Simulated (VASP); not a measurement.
# Ti2C (Fd-3m) in VASP: phonons with PBE

Aim: the phonons of Ti2C with PBE.

Everything below comes from runs of VASP 6.6.1. Logs are shortened: lines on timing, memory, paths and dates and some standing lists are left out, and cuts for length are marked.

## Step 1: The structure

Symmetry: Fd-3m, No. 227, cubic system. Conventional cell: a = 8.637 Å, b = 8.637 Å, c = 8.637 Å, α = 90.00°, β = 90.00°, γ = 90.00°. Around Ti (site symmetry 3m) lie 3 C at 2.11 Å. C (site symmetry -3m) has 6 Ti at 2.11 Å as nearest neighbours.

The cell was built by a generator and needn't be a form met in nature.

## Step 2: Phonons, PBE

File POSCAR:

```
Ti2C
1.0
    0.0000000000      4.3186100000      4.3186100000
    4.3186100000      0.0000000000      4.3186100000
    4.3186100000      4.3186100000      0.0000000000
Ti C
8 4
Direct
    0.8811840000      0.8811840000      0.8811840000
    0.8811840000      0.3564490000      0.8811840000
    0.8811840000      0.8811840000      0.3564490000
    0.3688160000      0.3688160000      0.8935510000
    0.3688160000      0.8935510000      0.3688160000
    0.3564490000      0.8811840000      0.8811840000
    0.3688160000      0.3688160000      0.3688160000
    0.8935510000      0.3688160000      0.3688160000
    0.1250000000      0.6250000000      0.1250000000
    0.1250000000      0.1250000000      0.6250000000
    0.6250000000      0.1250000000      0.1250000000
    0.1250000000      0.1250000000      0.1250000000
```

File INCAR.step1:

```
SYSTEM = Ti2C
ALGO     = Normal         ! electronic algorithm
EDIFF    = 1E-8           ! SCF threshold, eV
EDIFFG   = -0.002         ! ionic threshold
ENCUT    = 520            ! plane-wave cutoff, eV
GGA      = PE             ! functional
IBRION   = 2              ! ionic algorithm
ISIF     = 3              ! what is computed and relaxed
ISMEAR   = 0              ! smearing method
KPAR     = 8            
LASPH    = .TRUE.         ! aspherical terms in the spheres
LCHARG   = .FALSE.        ! write CHGCAR
LREAL    = .FALSE.        ! projectors in reciprocal space
LWAVE    = .FALSE.        ! write WAVECAR
NELM     = 100            ! most SCF steps
NSW      = 40             ! ionic steps
PREC     = Accurate       ! precision mode
SIGMA    = 0.1            ! smearing width, eV
```

File INCAR.step2:

```
SYSTEM = Ti2C
ALGO     = Normal         ! electronic algorithm
EDIFF    = 1E-8           ! SCF threshold, eV
ENCUT    = 520            ! plane-wave cutoff, eV
GGA      = PE             ! functional
IBRION   = 6              ! ionic algorithm
ISIF     = 2              ! what is computed and relaxed
ISMEAR   = 0              ! smearing method
KPAR     = 8            
LASPH    = .TRUE.         ! aspherical terms in the spheres
LCHARG   = .FALSE.        ! write CHGCAR
LREAL    = .FALSE.        ! projectors in reciprocal space
LWAVE    = .FALSE.        ! write WAVECAR
NELM     = 100            ! most SCF steps
NFREE    = 2            
NSW      = 1              ! ionic steps
POTIM    = 0.015          ! step
PREC     = Accurate       ! precision mode
SIGMA    = 0.1            ! smearing width, eV
```

File KPOINTS:

```
k-points
0
G
  6 6 6
  0 0 0
```

Potentials or basis: VASP PAW PBE potentials, release 64 (Ti_sv, C).

On the command line:

```console
> cat potpaw_PBE.64/Ti_sv/POTCAR potpaw_PBE.64/C/POTCAR > POTCAR
> cp INCAR.step1 INCAR
> mpirun -np 8 vasp_std > vasp.out
> cp CONTCAR POSCAR
> cp INCAR.step2 INCAR
> mpirun -np 8 vasp_std > vasp.out
```

OUTCAR:

```text
SYSTEM = Ti2C
   EDIFF = 1E-8
   ENCUT = 520
   GGA = PE
   IBRION = 6
   ISIF = 2
   ISMEAR = 0
   LASPH = .TRUE.
   LREAL = .FALSE.
   NELM = 100
   NFREE = 2
   NSW = 1
   POTIM = 0.015
   PREC = Accurate

 ion  position               nearest neighbor table
   1  0.881  0.881  0.881-   9 2.11  10 2.11  11 2.11   2 2.90   3 2.90   6 2.90
   2  0.881  0.356  0.881-  12 2.11  11 2.11  10 2.11   1 2.90   3 2.90   6 2.90
   3  0.881  0.881  0.356-  12 2.11  11 2.11   9 2.11   1 2.90   2 2.90   6 2.90
   4  0.369  0.369  0.894-  12 2.11  11 2.11   9 2.11   5 2.90   7 2.90   8 2.90
   5  0.369  0.894  0.369-  12 2.11  11 2.11  10 2.11   4 2.90   7 2.90   8 2.90
   6  0.356  0.881  0.881-  12 2.11   9 2.11  10 2.11   1 2.90   2 2.90   3 2.90
   7  0.369  0.369  0.369-   9 2.11  10 2.11  11 2.11   4 2.90   5 2.90   8 2.90
   8  0.894  0.369  0.369-  12 2.11   9 2.11  10 2.11   4 2.90   5 2.90   7 2.90
   9  0.125  0.625  0.125-   1 2.11   7 2.11   6 2.11   8 2.11   4 2.11   3 2.11
  10  0.125  0.125  0.625-   1 2.11   7 2.11   5 2.11   6 2.11   2 2.11   8 2.11
  11  0.625  0.125  0.125-   1 2.11   7 2.11   5 2.11   2 2.11   3 2.11   4 2.11
  12  0.125  0.125  0.125-   2 2.11   3 2.11   4 2.11   5 2.11   6 2.11   8 2.11

  LATTYP: Found a face centered cubic cell.
 ALAT       =     8.6364023733

  Lattice vectors:

 A1 = (   0.0000000000,   4.3182011867,   4.3182011867)
 A2 = (   4.3182011867,   0.0000000000,   4.3182011867)
 A3 = (   4.3182011867,   4.3182011867,   0.0000000000)

Analysis of symmetry for initial positions (statically):
=====================================================================
 Subroutine PRICEL returns:
 Original cell was already a primitive cell.

 Routine SETGRP: Setting up the symmetry group for a
 face centered cubic supercell.

 Subroutine GETGRP returns: Found 48 space group operations
 (whereof 24 operations were pure point group operations)
 out of a pool of 48 trial point group operations.

The static configuration has the point symmetry T_d .
 The point group associated with its full space group is O_h .

Analysis of symmetry for dynamics (positions and initial velocities):
=====================================================================
 Subroutine PRICEL returns:
 Original cell was already a primitive cell.

 Routine SETGRP: Setting up the symmetry group for a
 face centered cubic supercell.

 Subroutine GETGRP returns: Found 48 space group operations
 (whereof 24 operations were pure point group operations)
 out of a pool of 48 trial point group operations.

The dynamic configuration has the point symmetry T_d .
 The point group associated with its full space group is O_h .

 Subroutine INISYM returns: Found 48 space group operations
 (whereof 24 operations are pure point group operations),
 and found     1 'primitive' translations

----------------------------------------------------------------------------------------

                                     Primitive cell

  volume of cell :     161.0418

  direct lattice vectors                    reciprocal lattice vectors
     0.000000000  4.318201187  4.318201187    -0.115788954  0.115788954  0.115788954
     4.318201187  0.000000000  4.318201187     0.115788954 -0.115788954  0.115788954
     4.318201187  4.318201187  0.000000000     0.115788954  0.115788954 -0.115788954

  length of vectors
     6.106858683  6.106858683  6.106858683     0.200552352  0.200552352  0.200552352

  position of ions in fractional coordinates (direct lattice)
     0.881175129  0.881175129  0.881175129
     0.881175129  0.356475612  0.881175129
     0.881175129  0.881175129  0.356475612
[... 89 lines left out ...]
   EDIFFG = 0.1E-06   stopping-criterion for IOM
   NSW    =    181    number of steps for IOM
   IBRION =      6    ionic relax: 0-MD 1-quasi-New 2-CG
   NFREE  =      2    steps in history (QN), initial steepest desc. (CG)
   ISIF   =      2    stress and relaxation
   ISYM   =      2    0-nonsym 1-usesym 2-fastsym
   POTIM  = 0.0150    time-step for ionic-motion
   TEBEG  =    0.0;   TEEND  =   0.0 temperature during run
   PSTRESS=    0.0 pullay stress
   NELECT =     112.0000    total number of electrons
   NUPDOWN=      -1.0000    fix difference up-down
   EMIN   =  10.00;   EMAX   =-10.00  energy-range for DOS
   EFERMI =   0.00;   METHOD = LEGACY
   ISMEAR =     0;   SIGMA  =   0.10  broadening in eV -4-tet -1-fermi 0-gaus
   EFERMI_NEDOS =   21; number of points for ismear=-14 and -15
   IALGO  =     38    algorithm
   IMIX   =      4    mixing-type and parameters
     AMIX     =   0.40;   BMIX     =  1.00
     AMIX_MAG =   1.60;   BMIX_MAG =  1.00
  volume/ion in A,a.u.               =      13.42        90.56
  Fermi-wavevector in a.u.,A,eV,Ry     =   1.450445  2.740944 28.623815  2.103791
  Thomas-Fermi vector in A             =   2.568056
   LORBIT       =      0    0 simple, 1 ext, 2 COOP (PROOUT), +10 PAW based schemes
   GGA     = PE    functional components
   LHFCALC =     F    Hartree Fock is set to
   AEXX    =    0.0000 exact exchange contribution
   IVDW    =     0    specifies the selected vdW correction
   LEPSILON=     F    determine dielectric tensor
   LRPA    =     F    only Hartree local field effects (RPA)
 finite differences with symmetry
 non-spin polarized calculation
 Gauss-broadening in eV      SIGMA  =   0.10
  energy-cutoff  :      520.00
  volume of cell :      161.04
 maximum number of plane-waves:      4356
 NGX is ok and might be reduce to    48
   NGX = 23   NGY = 23   NGZ = 23

--------------------------------------- Ionic step        1  -------------------------------------------

 number of electron     112.0000002 magnetization

 Free energy of the ion-electron system (eV)
  ---------------------------------------------------
  ext. energy  EPLUGINS =         0.00000000
  ---------------------------------------------------
  free energy    TOTEN  =      -107.48274180 eV

  energy without entropy =     -107.45856214  energy(sigma->0) =     -107.47065197

------------------------ aborting loop because EDIFF is reached ----------------------------------------

  FORCE on cell =-STRESS in cart. coord.  units (eV):
  Direction    XX          YY          ZZ          XY          YZ          ZX
  --------------------------------------------------------------------------------------
  -------------------------------------------------------------------------------------
  Total       -0.0007650     -0.0007650     -0.0007650      0.0000000      0.0000000      0.0000000
  in kB       -0.0076112     -0.0076112     -0.0076112      0.0000000      0.0000000      0.0000000
  external PRESSURE =      -0.0076112 kB  Pullay stress =       0.0000000 kB
[... 171 lines left out ...]
--------------------------------------- Ionic step        5  -------------------------------------------

 number of electron     112.0000002 magnetization

 Free energy of the ion-electron system (eV)
  ---------------------------------------------------
  ext. energy  EPLUGINS =         0.00000000
  ---------------------------------------------------
  free energy    TOTEN  =      -107.48091887 eV

  energy without entropy =     -107.45674056  energy(sigma->0) =     -107.46882971

 E-fermi :   8.1177     XC(G=0): -11.7233

 val. band max:        8.1083332872   @ k =  -0.3333  -0.1667  -0.1667
 cond. band min:       8.1584282688   @ k =   0.3333   0.0000  -0.3333
 fundamental gap:      0.0500949816
 Fermi energy:         8.1177341482

 k-point     1 :       0.0000    0.0000    0.0000
  band No.  band energies     occupation
      1     -48.6182      2.00000
      2     -48.5464      2.00000
      3     -48.5368      2.00000
      4     -48.5361      2.00000
      5     -48.5361      2.00000
      6     -48.5125      2.00000
[... 1669 lines left out ...]
     66      10.2451      0.00000
     67      10.5245      0.00000

 [... further k-points ...]

------------------------ aborting loop because EDIFF is reached ----------------------------------------

  FORCE on cell =-STRESS in cart. coord.  units (eV):
  Direction    XX          YY          ZZ          XY          YZ          ZX
  --------------------------------------------------------------------------------------
  -------------------------------------------------------------------------------------
  Total        0.0086701     -0.0002525     -0.0002525     -0.0005985      0.0000618      0.0005985
  in kB        0.0862574     -0.0025118     -0.0025118     -0.0059540      0.0006146      0.0059542
  external PRESSURE =       0.0270780 kB  Pullay stress =       0.0000000 kB
[... 27 lines left out ...]
  FREE ENERGIE OF THE ION-ELECTRON SYSTEM (eV)
  ---------------------------------------------------
  free  energy   TOTEN  =      -107.4809188738 eV

  energy  without entropy=     -107.4567405558  energy(sigma->0) =     -107.46882971

 INTERNAL STRAIN TENSORS FROM DISPLACED ATOMS
 ============================================

 INTERNAL STRAIN TENSOR FOR ION    1 for displacements in x,y,z  (eV/Angst):
          X           Y           Z          XY          YZ          ZX
  --------------------------------------------------------------------------------
  x    17.25558     0.92800     0.92800     2.97164     0.93387     2.97164
  y     0.92800    17.25558     0.92800     2.97164     2.97164     0.93387
  z     0.92800     0.92800    17.25558     0.93387     2.97164     2.97164
[... 8 lines left out ...]
 INTERNAL STRAIN TENSOR FOR ION   12 for displacements in x,y,z  (eV/Angst):
          X           Y           Z          XY          YZ          ZX
  --------------------------------------------------------------------------------
  x    -0.00000    -0.00000    -0.00000     0.00000     0.00000     0.00000
  y    -0.00000    -0.00000    -0.00000     0.00000     0.00000     0.00000
  z    -0.00000    -0.00000    -0.00000     0.00000     0.00000     0.00000

 Eigenvectors and eigenvalues of the dynamical matrix
   1 f  =   21.123577 THz   132.723351 2PiTHz  704.606698 cm-1    87.360057 meV
   2 f  =   20.529481 THz   128.990536 2PiTHz  684.789787 cm-1    84.903075 meV
   3 f  =   20.529481 THz   128.990536 2PiTHz  684.789787 cm-1    84.903075 meV
   4 f  =   20.529481 THz   128.990536 2PiTHz  684.789787 cm-1    84.903075 meV
   5 f  =   18.408274 THz   115.662594 2PiTHz  614.033911 cm-1    76.130468 meV
   6 f  =   18.408274 THz   115.662594 2PiTHz  614.033911 cm-1    76.130468 meV
[... 25 lines left out ...]
  32 f  =    6.412466 THz    40.290713 2PiTHz  213.896849 cm-1    26.519817 meV
  33 f  =    6.412466 THz    40.290713 2PiTHz  213.896849 cm-1    26.519817 meV
  34 f/i=    0.002491 THz     0.015648 2PiTHz    0.083075 cm-1     0.010300 meV
  35 f/i=    0.002491 THz     0.015648 2PiTHz    0.083075 cm-1     0.010300 meV
  36 f/i=    0.002491 THz     0.015648 2PiTHz    0.083075 cm-1     0.010300 meV

 ELASTIC MODULI CONTR FROM IONIC RELAXATION (kBar)
 Direction    XX          YY          ZZ          XY          YZ          ZX
 --------------------------------------------------------------------------------
 XX       -1597.1525    173.3239    173.3239      0.0000     -0.0000      0.0000
 YY         173.3239  -1597.1525    173.3239      0.0000     -0.0000     -0.0000
 ZZ         173.3239    173.3239  -1597.1525     -0.0000      0.0000      0.0000
 XY          -0.0000      0.0000     -0.0000    -96.7685      0.0000      0.0000
 YZ           0.0000     -0.0000     -0.0000      0.0000    -96.7685     -0.0000
 ZX          -0.0000     -0.0000      0.0000      0.0000     -0.0000    -96.7685
 --------------------------------------------------------------------------------
```

It took 15 min on 8 MPI ranks of Intel Xeon Platinum 8488C (Sapphire Rapids), shared host; peak memory 1 GiB.

What came out:

* Highest phonon frequency at Γ, LO-TO splitting left out: 705 cm⁻¹

Phonon frequencies in cm⁻¹ (negative: imaginary):
```csv
q point,frequencies
"(0.000, 0.000, 0.000)",0 0 0 214 214 214 240 240 240 245 245 245 257 257 261 261 266 266 266 323 336 336 336 363 576 576 576 598 598 598 614 614 685 685 685 705
```
